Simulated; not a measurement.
Theory: DFT PBE, scalar-relativistic, plane waves, PAW.

Levels along Γ–X–M–Γ–Z | Z0–M | X–P–N–Γ, in eV from a zero inside the gap, sorted by energy at each point. Points in fractions of the primitive reciprocal vectors: Γ (0.000 0.000 0.000), X (0.000 0.000 0.500), M (-0.500 0.500 0.500), Z (0.438 0.438 -0.438), Z0 (-0.438 0.562 0.438), P (0.250 0.250 0.250), N (0.000 0.500 0.000).
```
point  k (1/Å, with 2π)  band 37  band 38  band 39  band 40  band 41  band 42  band 43
    Γ             0.000    -3.44    -3.44    -3.42    -2.95     2.99     3.19     3.90
    -             0.318    -3.51    -3.49    -3.42    -3.12     2.99     3.44     3.66
    X             0.637    -3.67    -3.67    -3.38    -3.38     3.03     3.03     4.03
    -             0.955    -3.73    -3.73    -3.51    -3.51     3.33     3.33     4.00
    M             1.274    -3.90    -3.90    -3.61    -3.61     3.69     3.69     4.04
    -             1.724    -3.67    -3.50    -3.46    -3.32     3.10     3.56     3.56
    Γ             2.174    -3.44    -3.44    -3.42    -2.95     2.99     3.19     3.90
    -             2.629    -3.75    -3.13    -3.13    -3.03     3.52     3.65     3.79
    Z             3.084    -4.03    -3.68    -3.48    -3.48     3.67     3.71     3.86
   Z0             3.084    -4.03    -3.68    -3.48    -3.48     3.67     3.71     3.86
    -             3.148    -3.98    -3.80    -3.56    -3.56     3.68     3.70     3.97
    M             3.212    -3.90    -3.90    -3.61    -3.61     3.69     3.69     4.04
    X             3.212    -3.67    -3.67    -3.38    -3.38     3.03     3.03     4.03
    -             3.471    -3.77    -3.77    -3.37    -3.37     3.07     3.07     4.04
    P             3.731    -3.87    -3.87    -3.38    -3.38     3.11     3.11     4.12
    -             3.956    -3.78    -3.64    -3.31    -3.19     3.21     3.24     4.06
    N             4.181    -3.73    -3.73    -3.12    -3.11     3.31     3.45     3.95
    -             4.525    -3.55    -3.34    -3.21    -3.03     3.22     3.54     3.66
    Γ             4.868    -3.44    -3.44    -3.42    -2.95     2.99     3.19     3.90
```

The cell has space group I4_1/amd, 12 atoms and 80 electrons in the valence of the PAW potentials, and holds 3 elements, among them Y; it is relaxed at this level.

Cutoff 420 eV, k mesh 6×6×6. No spin polarisation.

Question: Which material gives these bands?

Answer: YPO4, conventional cell a = 6.977 Å, b = 6.977 Å, c = 6.054 Å, α = 90.00°, β = 90.00°, γ = 90.00°. Other compounds weren't ruled out.

The cell was reached from a generator's guess, though it ends in a space group that the part of the Crystallography Open Database at hand lists for this formula.

Wall-clock times with 12 atoms in the input, where recorded: PBE cell relaxation (2 runs), 76 s to 2.8 min each; PBE single point, 2.6 min. They ran on one thread of Arm Neoverse N1. Launch command: `dft run input.yaml --threads 1 --pin off --max-ram 2560MiB --backend cpu --events-out ev --progress --plain --runs-dir out`. The times give a sense of scale, and aren't a controlled comparison. The hosts were shared with other jobs. The program was a development build.
